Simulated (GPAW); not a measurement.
Input of a GPAW 26.7.0 run:

run.py

```python
from ase.dft.bandgap import bandgap
from ase.io import read, write
from ase.units import GPa
from gpaw import GPAW, PW

atoms = read('POSCAR')

calc = GPAW(mode=PW(600),
            xc='PBE',
            kpts={'size': (5, 5, 5), 'gamma': True},
            occupations={'name': 'methfessel-paxton', 'order': 0, 'width': 0.05},
            setups={'Pd': ':d,6.0'},
            nbands=22,
            convergence={'density': 1e-05, 'energy': 1e-05},
            maxiter=150,
            txt='gpaw.txt')
atoms.calc = calc
energy = atoms.get_potential_energy()
forces = atoms.get_forces()
stress = atoms.get_stress()
calc.write('gs.gpw')
write('result.traj', atoms)
print(f'Energy: {energy:.6f} eV')
print('Forces (eV/A):')
print(forces.round(4))
print('Stress (GPa):', (stress / GPa).round(3))
print('Fermi level:', round(calc.get_fermi_level(), 4), 'eV')
print(f'Gap: {bandgap(calc)[0]:.4f} eV, direct: {bandgap(calc, direct=True)[0]:.4f} eV')
```

File POSCAR:

```
TePd
1.0
    3.6310931200      0.0000000000      0.0000000000
    0.0000000000      3.6310931200      0.0000000000
    0.0000000000      0.0000000000      3.6310931200
Pd Te
1 1
Direct
    0.0000000000      0.0000000000      0.0000000000
    0.5000000000      0.5000000000      0.5000000000
```

Potentials or basis: GPAW PAW data sets (gpaw-data 1.2.1), pw.

The run is started by

```console
$ OMP_NUM_THREADS=1 python run.py
```

Estimate the pressure.

-9.7 GPa.

Estimate the band gap on the k mesh.

none (metal or under the smearing width).

Caveat: U without spin polarisation on a metal has little footing; the U is typed as a test and isn't derived for this compound. Spin-orbit coupling is left out, which matters for the levels of Te.

The PBE+U single point behind this (2 atoms in its input) needed 6.9 s of wall time on one thread of Intel Xeon Platinum 8488C (Sapphire Rapids). The host was shared with other jobs, which can slow a run.
